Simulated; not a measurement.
The calculation used DFT PBE, scalar-relativistic, plane waves, PAW. Settings: cutoff 420 eV, Γ-centred meshes spaced at most about 0.3 Å⁻¹, and about 0.25 Å⁻¹ or finer for metals (2π included), Gaussian smearing. No spin polarisation in the final relaxations.

All energies are static (0 K, no zero-point motion). All come from trial cells, and lower structures may exist.

Question: These unrelaxed guesses for LaAl2N3 are each relaxed within their symmetry. Order them by the energy at which they end, lowest first.
A.

```
La Al N
1.0
     4.12438    0.00000    0.00000
     0.00000    4.12438    0.00000
     0.00000    0.00000    5.28096
La Al N
1 2 3
Direct
  0.50000 0.50000 0.44877
  0.50000 0.50000 0.91670
  0.00000 0.00000 0.31048
  0.50000 0.00000 0.80801
  0.00000 0.50000 0.80801
  0.00000 0.00000 0.06669
```

B.

```
La Al N
1.0
     5.85272    0.00000    0.00000
    -2.92636    5.06860    0.00000
     0.00000    0.00000    3.06189
La Al N
1 2 3
Direct
  0.00000 0.00000 0.50000
  0.66667 0.33333 0.50000
  0.33333 0.66667 0.50000
  0.50000 0.50000 0.00000
  0.50000 0.00000 0.00000
  0.00000 0.50000 0.00000
```

C.

```
La Al N
1.0
     3.50099    0.00000    0.00000
    -1.75049    3.03195    0.00000
     0.00000    0.00000    8.58778
La Al N
1 2 3
Direct
  0.00000 0.00000 0.00000
  0.33333 0.66667 0.66169
  0.66667 0.33333 0.33831
  0.00000 0.00000 0.50000
  0.33333 0.66667 0.17698
  0.66667 0.33333 0.82302
```

D.

```
La Al N
1.0
     2.63297    1.52015    3.61028
    -2.63297    1.52015    3.61028
     0.00000   -3.04030    3.61028
La Al N
1 2 3
Direct
  0.00000 0.00000 0.00000
  0.63385 0.63385 0.63385
  0.36615 0.36615 0.36615
  0.00000 0.50000 0.00000
  0.50000 0.00000 0.00000
  0.00000 0.00000 0.50000
```

Answer: C (ends in P-3m1, 0 meV/atom), A (ends in P4mm, 19 meV/atom), B (ends in P6/mmm, 0.47 eV/atom), D (ends in R-3m, 0.50 eV/atom).

Weakly bound directions are ill-defined at this level, which has no dispersion term (P4mm), and this can change margins and order among such cells. Cells relaxed within their symmetry can be saddle points. Some types were kept out of the candidates beforehand, so the set may lack a known form.

Cost: 4 of the runs behind this (PBE cell relaxation; inputs of 6 atoms) took 43 s to 3.4 min of wall time each, on one thread of Intel Xeon Platinum 8488C (Sapphire Rapids). Launch command: `dft run input.yaml --threads 1 --pin off --max-ram 2560MiB --backend cpu --events-out ev --progress --plain --runs-dir out`. The hosts were shared, so the times are rough. The program was a development build.
